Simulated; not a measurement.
# BeAs and its competing phases

Computed with DFT PBE, scalar-relativistic, plane waves, PAW. Settings: cutoff 420 eV, Γ-centred meshes spaced at most about 0.3 Å⁻¹, and about 0.25 Å⁻¹ or finer for metals (2π included), Gaussian smearing. No spin polarisation.

Energies over the elements count from the elements' standard structures at the same level, with no fitted energy shifts.

Temperature and zero-point effects are left out. Weakly bound directions are ill-defined at this level, which has no dispersion term. The reference form of As is held partly by dispersion forces, which this level lacks.

The only competitors are the elements: no database compound of this system was among the rivals.

The candidate was reached from: FeSe type (P4/nmm).

```cif
data_structure
_symmetry_space_group_name_H-M 'P4/nmm:1'
_symmetry_Int_Tables_number 129
_cell_length_a 3.2282
_cell_length_b 3.2282
_cell_length_c 7.5754
_cell_angle_alpha 90.000
_cell_angle_beta 90.000
_cell_angle_gamma 90.000
_cell_volume 78.94
loop_
_atom_site_label
_atom_site_type_symbol
_atom_site_symmetry_multiplicity
_atom_site_Wyckoff_symbol
_atom_site_fract_x
_atom_site_fract_y
_atom_site_fract_z
_atom_site_occupancy
Be1 Be 2 a 0.00000 0.00000 0.00000 1
As1 As 2 c 0.00000 0.50000 0.22089 1
```

Question: Is it stable, and against what?

Answer: Not stable. Its formation energy is 0.059 eV/atom. The lowest competing mixture at this composition is this:

```tsv
phase	space group	source	share of atoms	ΔE_f (eV/atom)
Be	-	element	0.5000	0.000
As	-	element	0.5000	-0.0005
```

The lowest database cell of As (-0.0005) lies slightly below the reference, hence the non-zero entry.

The mixture lies at 0.000 eV/atom, and the candidate lies 59 meV/atom above it (60 meV/atom from unrounded values). The candidate matches no cell in the subsets of the Crystallography Open Database and the Materials Project at hand. It is metastable at best. Shaken at random and relaxed again on a coarse mesh it fell by about 93 meV/atom, so it probably isn't a firm minimum.
